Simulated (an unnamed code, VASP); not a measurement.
# BeS in two plane-wave programs

One calculation is typed for both programs; each brings its own data sets. How far apart do they land? The cell is taken from a series of runs on this material, whose earlier steps may have relaxed, scaled, displaced or heated it; both programs get it as it stands.

Program: the unnamed code. Level of theory: plane waves, with VASP 6.6.1 beside it; HSE06. Results are calculated unless marked as measured.

## 1. Set-up

The cell holds 4 atoms: 2 Be and 2 S. Its edges and angles: a = 3.425 Å, b = 3.425 Å, c = 30.200 Å, α = 90.0°, β = 90.0°, γ = 120.0°. Vacuum lies along c.

## 2. The unnamed code: single point, HSE06

The unnamed code runs on its default PAW (the set named soft_2) files.

A single point takes one fixed geometry, so differences don't come from the geometry; what else differs is listed under the comparison.

input.yaml

```yaml
crystal:
  lattice:
    - [3.4246351979, 0.0, 0.0]
    - [-1.712317599, 2.9658210801, 0.0]
    - [0.0, 0.0, 30.2]
  atoms:
    - { symbol: Be, position: [0.3333333333, 0.6666666667, 0.4425510562] }
    - { symbol: S, position: [0.6666666667, 0.3333333333, 0.4420772014] }
    - { symbol: Be, position: [0.3333333333, 0.6666666667, 0.5574489438] }
    - { symbol: S, position: [0.0, 0.0, 0.5579227986] }
  periodic: [true, true, false]
kpoints:
  mp_grid: { grid: [6, 6, 1] }
  band_path:
    path:
      - [0.0, 0.0, 0.0]
      - [0.5, 0.0, 0.0]
      - [0.3333333333, 0.3333333333, 0.0]
      - [0.3, 0.3, 0.0]
      - [0.35, 0.3, 0.0]
    npoints: 1
hamiltonian:
  xc: hse06
scf:
  occupations: { method: fixed }
  n_extra_bands: 5
output:
  eigenvalues: true
```

Run with:

```console
dft run input.yaml --threads 4 --pin off --max-ram 17510MiB --backend cpu --events-out ev --progress --plain --runs-dir out
```

Numbers of over 12 decimals in the logs are rounded to 6 here.

What it wrote:

```text
scf.n_extra_bands = 5 over 8 filled bands (N_el = 16.0): the run solves 13 bands
Engine: dft, aarch64-unknown-linux-gnu
Pseudopotentials: kind: paw
Pseudopotential: Be, paw, valence charge 2, recommended cutoff 420 eV (normal), Be.paw
Pseudopotential: S, paw, valence charge 6, recommended cutoff 420 eV (normal), S.paw
Functional definition: HSE06
  parameter a = 0.25
  parameter omega = 0.11/bohr
  exchange = pbe_x - a*pbe_x_sr(omega) + a*exact_x_sr(omega)
  correlation = pbe_c
davidson cushion auto → on  (no smearing: the cushion is to keep the highest requested band from converging to the state above it; pin scf.eigensolver.cushion to override)
Crystal: 4 atoms, lattice volume = 306.737 Å³
Basis set: ecut = 420 eV, 6005 PW (Γ)
Bands: 13, of which v1, the nominal top of the filled ones, is band 8 counted from 1 (7 counted from 0)
Symmetry: 12 space group operations
Space group: P-3m1 (ITA 164), of the structure as read, at distance tolerance 6.7e-5 Å
k-points: 7 of 36
Non-local potential: Be, projectors of the file, l = 0: 2, l = 1: 2, l = 2: 1
Non-local potential: S, projectors of the file, l = 0: 2, l = 1: 2, l = 2: 2
PAW form: soft (Blöchl's): semilocal exchange-correlation on the pseudo side does not see the compensation charge
PAW frozen core: Be, regenerated for the run's functional, and the local potential with it (the file was generated under x = pbe(κ = 0.804, μ = 0.219515), c = pbe(β = 0.066725))
PAW frozen core: S, regenerated for the run's functional, and the local potential with it (the file was generated under x = pbe(κ = 0.804, μ = 0.219515), c = pbe(β = 0.066725))
PAW one-centre angular grid: Be, 110 points (default); XC on 64 Gauss nodes
PAW one-centre angular grid: S, 110 points (default); XC on 64 Gauss nodes
Initial density: superposition of atomic densities (neutral atoms: chi_scale 0, normalization atom), corrected by the library's trained network
Initial wavefunctions: pseudopotential atomic-orbital guess
Functional: x = pbe(κ = 0.804, μ = 0.219515), c = pbe(β = 0.066725), warm-up for x = pbe(κ = 0.804, μ = 0.219515) + 0.25 (exact − pbe) at short range (hse, ω = 0.207870 Å⁻¹), c = pbe(β = 0.066725); HSE06 as pw.x's `hse` composes it (authors' and Libxc's form: `xc: wpbeh`)
SCF iter   1: F=—  HF=-1993.046825 eV  |F-HF|=—  |Δ(HF+E_count)|=         —  Δρ=1.23e-3  dr2=2.35e-2  ethr=1.77e-3  ⟨swp⟩=15.1  Hψ=687  notcnv=0
preconditioner: auto → none  [insulator: Δε(μ)=3.747 eV  Ē_g=10.744 eV  n_scr=16 (ndim 8)  ℏωp=8.5 eV  f_vac=0.737]
SCF iter   2: F=—  HF=-1993.041793 eV  |F-HF|=—  |Δ(HF+E_count)|=   5.03e-3  Δρ=7.70e-4  dr2=7.13e-3  ethr=1.47e-4  ⟨swp⟩=5.1  Hψ=323  notcnv=0  defer=3
SCF iter   3: F=-1993.040198 eV  HF=-1993.040372 eV  |F-HF|=1.74e-4  |Δ(HF+E_count)|=   1.42e-3  Δρ=2.58e-4  dr2=8.65e-4  ethr=4.46e-5  ⟨swp⟩=4.1  Hψ=289  notcnv=0  defer=2
SCF 1 stopped early in 3 iterations: F = -1993.040198 eV  dr2 = 8.65e-4
  greatest PAW one-centre occupation: 0.849 electrons in one spin orbital (limit 2), on the S atom at site 3 (counted from 0), in its partial waves of l = 0
Initial density: handed on by an earlier stage of this run
Initial wavefunctions: those handed on with the density
Functional: x = pbe(κ = 0.804, μ = 0.219515) + 0.25 (exact − pbe) at short range (hse, ω = 0.207870 Å⁻¹), c = pbe(β = 0.066725); HSE06 as pw.x's `hse` composes it (authors' and Libxc's form: `xc: wpbeh`)
Exchange kernel: α = 0.2500, screened, ω = 0.2079 Å⁻¹, Wigner–Seitz truncation, v(0) = 1045.8020 eV·Å³, q-mesh 6×6×1, nearest image of the exchange supercell L = 20.55 Å, pair-density grid 15×15×120, without the augmentation charges, whose exchange is taken in its separable form by FFT convolution over the k-point mesh (sized by the pseudopotential files, 20×20×216 at the most)
Frozen-core exchange: fock
SCF iter   1: F=—  HF=-1994.607960 eV  |F-HF|=—  |Δ(HF+E_count)|=         —  Δρ=1.50e-3  dr2=6.81e-3  ethr=5.40e-5  ⟨swp⟩=9.9  Hψ=487  notcnv=0
preconditioner: auto → none  [insulator: Δε(μ)=4.876 eV  Ē_g=12.365 eV  n_scr=16 (ndim 8)  ℏωp=8.5 eV  f_vac=0.732]
SCF iter   2: F=—  HF=-1994.605877 eV  |F-HF|=—  |Δ(HF+E_count)|=   2.08e-3  Δρ=6.71e-4  dr2=1.25e-3  ethr=3.87e-5  ⟨swp⟩=3.7  Hψ=246  notcnv=0
SCF iter   3: F=—  HF=-1994.609372 eV  |F-HF|=—  |Δ(HF+E_count)|=   3.49e-3  Δρ=3.20e-4  dr2=3.35e-4  ethr=5.57e-6  ⟨swp⟩=4.7  Hψ=310  notcnv=0  defer=3
iter 4 solved again at ethr=7.21e-8 eV; its pass at ethr=2.00e-6 eV (dr2=1.15e-5 eV) is discarded
SCF iter   4: F=—  HF=-1994.609304 eV  |F-HF|=—  |Δ(HF+E_count)|=   6.81e-5  Δρ=5.85e-5  dr2=1.74e-5  ethr=7.21e-8  ⟨swp⟩=4.0  Hψ=570  notcnv=0  defer=3
SCF iter   5: F=—  HF=-1994.609352 eV  |F-HF|=—  |Δ(HF+E_count)|=   4.86e-5  Δρ=3.66e-5  dr2=4.70e-6  ethr=7.21e-8  ⟨swp⟩=5.0  Hψ=340  notcnv=0  defer=6
SCF iter   6: F=-1994.609351 eV  HF=-1994.609351 eV  |F-HF|=9.39e-8  |Δ(HF+E_count)|=   9.40e-7  Δρ=4.99e-6  dr2=4.41e-7  ethr=2.75e-8  ⟨swp⟩=4.1  Hψ=252  notcnv=0  defer=11
SCF 2 stopped early in 6 iterations: F = -1994.609351 eV  dr2 = 4.41e-7
  greatest PAW one-centre occupation: 0.856 electrons in one spin orbital (limit 2), on the S atom at site 3 (counted from 0), in its partial waves of l = 0
hybrid outer 1: dexx = +4.021e-3 eV, tail = 3.15e-6 eV
Exchange kernel: α = 0.2500, screened, ω = 0.2079 Å⁻¹, Wigner–Seitz truncation, v(0) = 1045.8020 eV·Å³, q-mesh 6×6×1, nearest image of the exchange supercell L = 20.55 Å, pair-density grid 15×15×120, without the augmentation charges, whose exchange is taken in its separable form by FFT convolution over the k-point mesh (sized by the pseudopotential files, 20×20×216 at the most)
Frozen-core exchange: fock
SCF iter   1: F=—  HF=-1994.609332 eV  |F-HF|=—  |Δ(HF+E_count)|=         —  Δρ=7.77e-6  dr2=1.75e-7  ethr=9.85e-8  ⟨swp⟩=5.3  Hψ=263  notcnv=0
preconditioner: auto → none  [insulator: Δε(μ)=4.884 eV  Ē_g=12.359 eV  n_scr=16 (ndim 8)  ℏωp=8.5 eV  f_vac=0.732]
SCF iter   2: F=-1994.609332 eV  HF=-1994.609332 eV  |F-HF|=1.71e-9  |Δ(HF+E_count)|=   1.36e-8  Δρ=3.74e-6  dr2=2.07e-8  ethr=9.00e-10  ⟨swp⟩=5.4  Hψ=341  notcnv=0  defer=4
SCF 3 converged in 2 iterations: F = -1994.609332 eV  dr2 = 2.07e-8
hybrid outer 2: dexx = +4.472e-8 eV, tail = 4.23e-8 eV, Δε = 8.95e-4 eV (about 1.15e-4 eV left of the loop's levels)
NSCF: frozen V_eff on 5 k-points
hybrid SCF converged: 2 outer / 8 inner (+3 warm-up), last move |dexx| = 4.47e-8 eV, tail = 4.23e-8 eV
Stability not checked: this state was not tested for a lower state beside it, because the functional holds exact exchange (a hybrid, or Hartree-Fock), whose exchange loop this test does not read (fock_operator; see scf.lower_state_search)
Free energy (F): -1994.609332 eV
Frozen-core exchange: fock
Harris-Foulkes:  -1994.609332 eV  (|F-HF|=1.71e-9)
Internal energy: -1994.609332 eV  (E = F + TS)
E sigma→0 (E₀):  -1994.609332 eV
Fermi energy:    -7.199060 eV
--- Per-component energies (eV) ---
  E_band       = -192.566225
  E_kinetic    = 254.857320
  E_local      = -12761.184338  (includes V_loc(G=0)·N_el)
  E_nonlocal   = 65.871518
  E_hartree    = 6247.514823
  E_xc         = -188.263285
  E_vxc        = -174.142242  (∫ρ·V_xc dr)
  E_exx        = -28.366476  (= α·E_x^exact, valence–valence)
  E_paw        = -1338.230869  (= ΣΔE_a)
  E_vpaw       = -16.266243  (= ΣTr[D̂ρ^β])
  E_aug_tail   = 0.000002  (compensation charges beyond the density's cutoff)
  E_ewald      = 5753.395805
  E_core_change = -0.203831  (= ΣΔE_core)
  E_smearing   = -0.000000  (= −TS)
  E_closure    = 0.000000  (closes the sum)
  Σ components = -1994.609332   (vs F -1994.609332, Δ=0.00e0)
--- Band table (eV; the first three rows and the last of 7) ---
  k-point 0: bands = [... 4 lower, -7.7277, -7.7277, -7.7250, -7.7250, -1.1610, -0.4642, 0.2332, 0.5631, ... 1 higher]
  k-point 1: bands = [... 4 lower, -9.0056, -8.3784, -8.2635, -8.1687, -0.6169, -0.0944, 0.2151, 0.4329, ... 1 higher]
  k-point 2: bands = [... 4 lower, -9.0498, -8.9161, -8.6831, -7.6515, -1.0423, -0.5034, -0.1196, 0.2835, ... 1 higher]
  k-point 6: bands = [... 4 lower, -11.4060, -11.1070, -7.1991, -7.1991, -2.3150, -0.4321, 2.0516, 2.0516, ... 1 higher]
  the weakly bound empty levels are not read free of the cell's end (exact_exchange)
```

It took 50 s on 4 threads of Arm Neoverse V1, shared host; peak memory 1.4 GiB.

In the SCF lines HF is the Harris–Foulkes energy and dr2 the Hartree energy of the density residual, in eV; the loop may stop once dr2 is under the threshold and the program's other checks hold. Hψ counts applications of the Hamiltonian.

## 3. VASP: single point, HSE06

The same cell, functional and mesh now go to VASP, with its own data sets.

Lines of VASP's logs that name or quote its potential files are left out.

The run reads the wave functions of an earlier VASP run, which isn't shown here.

INCAR

```
SYSTEM = BeS
PREC = Accurate
ENCUT = 400
EDIFF = 1E-06
NELM = 100
ISMEAR = 0
SIGMA = 0.01
LREAL = .FALSE.
ALGO = Normal
LHFCALC = .TRUE.
AEXX = 0.25
GGA = PE
HFSCREEN = 0.208
LASPH = .TRUE.
NBANDS = 14
PRECFOCK = Fast
LORBIT = 11
LWAVE = .FALSE.
LCHARG = .FALSE.
KPAR = 4
NCORE = 2
ISIF = 2
LDIPOL = .TRUE.
IDIPOL = 3
DIPOL = 0.5 0.5 0.5
LVHAR = .TRUE.
```

POSCAR

```
BeS
1.0
    3.4246351979      0.0000000000      0.0000000000
   -1.7123175990      2.9658210801      0.0000000000
    0.0000000000      0.0000000000     30.2000000000
Be S
2 2
Direct
    0.3333333333      0.6666666667      0.4425510562
    0.3333333333      0.6666666667      0.5574489438
    0.6666666667      0.3333333333      0.4420772014
    0.0000000000      0.0000000000      0.5579227986
```

KPOINTS

```
Automatic mesh
0
Gamma
6 6 1
0 0 0
```

PAW data sets: Be and S (PBE family, release 64).

Run with:

```console
mpirun -np 8 vasp_std
```

What it wrote:

```text
[banner, memory and clock lines left out]
running    8 mpi-ranks, on    1 nodes
 distrk:  each k-point on    2 cores,    4 groups
 distr:  one band on    2 cores,    1 groups

 POSCAR found type information on POSCAR BeS
 POSCAR found :  2 types and       4 ions
 LDA part: xc-table for (Slater+PW92), standard interpolation
 found WAVECAR, reading the header
 POSCAR, INCAR and KPOINTS ok, starting setup
 FFT: planning ... GRIDC
 FFT: planning ... GRID_SOFT
 FFT: planning ... GRID
 reading WAVECAR
 the WAVECAR file was read successfully
 initial charge from wavefunction
 entering main loop
       N       E                     dE             d eps       ncg     rms          rms(c)
DAV:   1    -0.218357323360E+02   -0.21836E+02   -0.24970E-01   262   0.436E+00    0.152E+00
DAV:   2    -0.218386850410E+02   -0.29527E-02   -0.10816E-02   250   0.615E-01    0.112E+00
DAV:   3    -0.218381260607E+02    0.55898E-03   -0.50238E-04   262   0.141E-01    0.676E-01
DAV:   4    -0.218379492018E+02    0.17686E-03   -0.19490E-04   262   0.799E-02    0.397E-01
DAV:   5    -0.218379016040E+02    0.47598E-04   -0.45696E-05   256   0.418E-02    0.224E-01
DAV:   6    -0.218378852930E+02    0.16311E-04   -0.84946E-06   282   0.209E-02    0.122E-01
DAV:   7    -0.218378798528E+02    0.54402E-05   -0.24022E-06   244   0.123E-02    0.652E-02
DAV:   8    -0.218378781900E+02    0.16628E-05   -0.11324E-06   206   0.890E-03    0.335E-02
DAV:   9    -0.218378778686E+02    0.32143E-06   -0.47819E-07   206   0.595E-03
   1 F= -.21837878E+02 E0= -.21837878E+02  d E =-.337901E-22
```

Parts of OUTCAR (step 3):

```text
ion  position               nearest neighbor table
   1  0.333  0.667  0.443-   3 1.98   3 1.98   3 1.98
   2  0.333  0.667  0.557-   4 1.98   4 1.98   4 1.98
   3  0.667  0.333  0.442-   1 1.98   1 1.98   1 1.98
   4  0.000  0.000  0.558-   2 1.98   2 1.98   2 1.98

  LATTYP: Found a hexagonal cell.
 ALAT       =     3.4246351979
 C/A-ratio  =     8.8184575159

 Subroutine GETGRP returns: Found 12 space group operations
 (whereof  6 operations were pure point group operations)

The static configuration has the point symmetry C_3v.
 The point group associated with its full space group is D_3d.

 Found      7 irreducible k-points:

   k-points           NKPTS =      7   k-points in BZ     NKDIM =     36   number of bands    NBANDS=     14

   dimension x,y,z NGX =    24 NGY =   24 NGZ =  200
   dimension x,y,z NGXF=    48 NGYF=   48 NGZF=  400

   ENCUT  =  400.0 eV  29.40 Ry    5.42 a.u.   5.58  5.58 49.25*2*pi/ulx,y,z

   NELECT =      16.0000    total number of electrons

 k-points in reciprocal lattice and weights: Automatic mesh
   0.00000000  0.00000000  0.00000000       0.028
   0.16666667  0.00000000  0.00000000       0.167
   0.33333333  0.00000000  0.00000000       0.167
   0.50000000  0.00000000  0.00000000       0.083
   0.16666667  0.16666667  0.00000000       0.167
   0.33333333  0.16666667  0.00000000       0.333
   0.33333333  0.33333333  0.00000000       0.056

  exchange ACFDT corr.  =         0.00000000  see jH, gK, PRB 81, 115126

 dipolmoment           0.000000      0.000000     -0.000000 electrons x Angstroem

 average (electrostatic) potential at core
       1 -41.0317       2 -41.0317       3 -90.7038       4 -90.7038

 E-fermi :  -5.2795

 k-point     1 :       0.0000    0.0000    0.0000
  band No.  band energies     occupation
    ...
      4      -6.8813      2.00000
      5      -5.8545      2.00000
      6      -5.8545      2.00000
      7      -5.8519      2.00000
      8      -5.8519      2.00000
      9       0.6886      0.00000
     10       1.3449      0.00000
     11       1.7798      0.00000
     12       2.1348      0.00000
     13       2.2138      0.00000
    ...

 k-point     2 :       0.1667    0.0000    0.0000
  band No.  band energies     occupation
    ...
      4      -7.2515      2.00000
      5      -7.1357      2.00000
      6      -6.5216      2.00000
      7      -6.3914      2.00000
      8      -6.2964      2.00000
      9       1.2321      0.00000
     10       1.7304      0.00000
     11       2.0515      0.00000
     12       2.2145      0.00000
     13       2.3848      0.00000
    ...

 k-point     3 :       0.3333    0.0000    0.0000
  band No.  band energies     occupation
    ...
      4      -9.2525      2.00000
      5      -7.1783      2.00000
      6      -7.0444      2.00000
      7      -6.8271      2.00000
      8      -5.7971      2.00000
      9       0.8145      0.00000
     10       1.3554      0.00000
     11       1.7396      0.00000
     12       2.1434      0.00000
     13       3.0788      0.00000
    ...

  Total        0.6263045      0.6263045      0.5782284     -0.0000000      0.0000000      0.0000000
  in kB        3.2713719      3.2713719      3.0202560     -0.0000000      0.0000000      0.0000000
  external PRESSURE =       3.1876666 kB  Pullay stress =       0.0000000 kB

  energy-cutoff  :      400.00
  volume of cell :      306.74
      direct lattice vectors                 reciprocal lattice vectors
     3.424635198  0.000000000  0.000000000     0.292001904  0.168587378  0.000000000
    -1.712317599  2.965821080  0.000000000     0.000000000  0.337174756  0.000000000
     0.000000000  0.000000000 30.200000000     0.000000000  0.000000000  0.033112583

 POSITION                                       TOTAL-FORCE (eV/Angst)
 -----------------------------------------------------------------------------------
     -0.00000      1.97721     13.36504        -0.000000      0.000000     -0.092321
     -0.00000      1.97721     16.83496         0.000000     -0.000000      0.092321
      1.71232      0.98861     13.35073         0.000000     -0.000000     -0.075938
      0.00000      0.00000     16.84927        -0.000000      0.000000      0.075938
 -----------------------------------------------------------------------------------
    total drift:                                0.000000      0.000000     -0.000006

  FREE ENERGIE OF THE ION-ELECTRON SYSTEM (eV)
  ---------------------------------------------------
  free  energy   TOTEN  =       -21.8378778686 eV

  energy  without entropy=      -21.8378778686  energy(sigma->0) =      -21.83787787

 vacuum level on the upper side and lower side of the slab         1.876         1.876

 total charge
# of ion       s       p       d       tot
------------------------------------------
    1        0.426   0.683   0.000   1.109
    2        0.426   0.683   0.000   1.109
    3        1.295   2.578   0.000   3.873
    4        1.295   2.578   0.000   3.873
--------------------------------------------------
tot          3.442   6.523   0.000   9.965

[... 3 further parts left out ...]
```

The k-mesh is coarse for exact exchange; levels may shift by about 0.1 eV on a finer one.

## 4. Side by side

Known differences besides the potentials themselves: exact exchange at q = 0 is treated differently, which shows on coarse meshes; VASP keeps PBE cores, the unnamed code makes them for the functional; fixed occupations in the unnamed code, narrow Gaussian smearing in VASP; the unnamed code cuts the interaction across the vacuum, VASP repeats the sheet with a dipole correction (LDIPOL); the cutoff is 420 eV in the unnamed code and 400 eV in VASP; VASP takes a coarser grid for exact exchange (PRECFOCK = Fast). Total energies have different zeros and are not compared.

Compared:

```csv
quantity,unnamed code,VASP,difference
gap on the k mesh (eV),4.884,4.889,-0.005
```

A gap on the mesh is an upper bound, since the band edges may lie between its points. Where the cell holds vacuum, a pressure given here is an average over it and none of the material.

## 5. Summary of results

```json
{"difference in gap on the k mesh (single point, HSE06)": "-0.0046 eV"}
```

**Reading.** The difference in gap on the k mesh is -0.0046 eV (single point, HSE06), within the 0.08 eV picked in this series as the mark of a large difference. Such differences can come from data sets, numerical settings and the points named under the comparisons, not from the functional's error against experiment.

[Lines on the potential files, build, host, timing and source positions are cut from VASP's logs without a mark.]

[Logs are printed without paths, hosts, clocks, repeated set-up lines and the standing remarks that a program may print on its own settings, such as how far it seeks lower states.]

[Hosts, paths, dates, database ids (printed as entryN), source tags and the programs' standing remarks are cut or masked in the printed files.]

[VASP runs that did not converge can be left out without a line of their own.]
